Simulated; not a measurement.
# CdCl2: the cost of one run

Method: DFT PBE+D3(BJ), scalar-relativistic, plane waves, PAW.

## Step 1: Starting point

It takes space group R-3m (No. 166, trigonal). Conventional cell: a = 3.853 Å, b = 3.853 Å, c = 17.458 Å, α = 90.00°, β = 90.00°, γ = 120.00°. Around Cd (site symmetry -3m) lie 6 Cl at 2.66 Å. Cl (site symmetry 3m) is surrounded by 3 Cd at 2.66 Å.

Structure file:

```
Cd Cl
1.0
     1.92673    1.11240    5.81921
    -1.92673    1.11240    5.81921
     0.00000   -2.22479    5.81921
Cd Cl
1 2
Direct
  0.00000 0.00000 0.00000
  0.75000 0.75000 0.75000
  0.25000 0.25000 0.25000
```

No relaxation comes first: the listed cell is the starting point.

## Step 2: Zero of energy

The reference gives a free energy of -10417.4361 eV, pressure -0.23 GPa, largest force 0.091 eV/Å and gap on the mesh 3.41 eV. It was computed beforehand with the settings of the runs below.

## Step 3: The scan: a two-dimensional strain map

The cell is strained by p along both x and y and by q along z, with fractional coordinates fixed.

## Step 4: At p = -0.080, q = -0.080

input.yaml reads:

```yaml
crystal:
  lattice:
    - [1.7725896452, 1.0234051088, 5.3536741797]
    - [-1.7725896452, 1.0234051088, 5.3536741797]
    - [0.0, -2.0468102176, 5.3536741797]
  atoms:
    - { symbol: Cd, position: [0.0, 0.0, 0.0] }
    - { symbol: Cl, position: [0.75, 0.75, 0.75] }
    - { symbol: Cl, position: [0.25, 0.25, 0.25] }
basis:
  ecutwfc: 420
kpoints:
  mp_grid: { grid: [9, 9, 9] }
hamiltonian:
  xc: pbe
  dispersion: d3bj
scf:
  occupations: { method: gaussian, width: 0.05 }
output:
  forces: true
  stress: true
  eigenvalues: true
```

On the command line:

```console
$ dft run input.yaml --threads 1 --pin off --max-ram 1228MiB --backend cpu --events-out ev --progress --plain --runs-dir out
```

Q: Estimate wall time and peak memory on 1 thread of an x86-64 CPU, shared host.

About 1.8 s, with a peak of 0.43 GiB.
